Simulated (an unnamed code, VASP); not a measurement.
## One calculation of Fe, two programs

```xyz
6
Lattice="4.6929 0.0000 0.2273 0.0000 3.9848 0.0000 -1.8803 0.0000 3.5350" Properties=species:S:1:pos:R:3 pbc="T T T"
Fe    0.0000    0.0000    0.0000
Fe   -0.9401    1.9924    1.7675
Fe    1.2509    1.9925    0.6649
Fe    2.5019    3.9849    1.3299
Fe    1.5617    1.9924    3.0973
Fe    0.3108   -0.0001    2.4324
```

Alike in both runs: functional PBE; k mesh 4 × 4 × 4; occupations gaussian, width 0.1 eV; collinear spin.

The unnamed code relaxed the structure, and its values are those at the end. VASP's run is a single point on that final structure, the one shown.

|  | VASP | unnamed code |
| --- | --- | --- |
| version | VASP 6.6.1 | unnamed code |
| potentials or method | VASP PAW PBE potentials, release 64 (Fe) | scalar-relativistic, plane waves, PAW |
| plane-wave cutoff (eV) | 520 | 420 |
| valence electrons in the cell | 48 | 96 |

```csv
,VASP,unnamed code,unnamed code less VASP
gap on the k mesh at the Fermi level (eV),none,none,-
pressure (GPa),-0.1,0.0,+0.05
net moment per atom (μB),2.14,2.12,-0.020
size of the moment on the site where the two differ most (μB),2.14,2.17,+0.031
```

Site moments also hang on the region over which each program counts them. A gap of «none» marks a metal or a gap that the smearing closes. The functional is the same, so the differences come from potentials, cutoffs and numerics. The two sets of potentials don't hold the same shells in valence.

Caveats: the k mesh is coarse (spacing up to 0.43 Å⁻¹), so the values aren't converged.
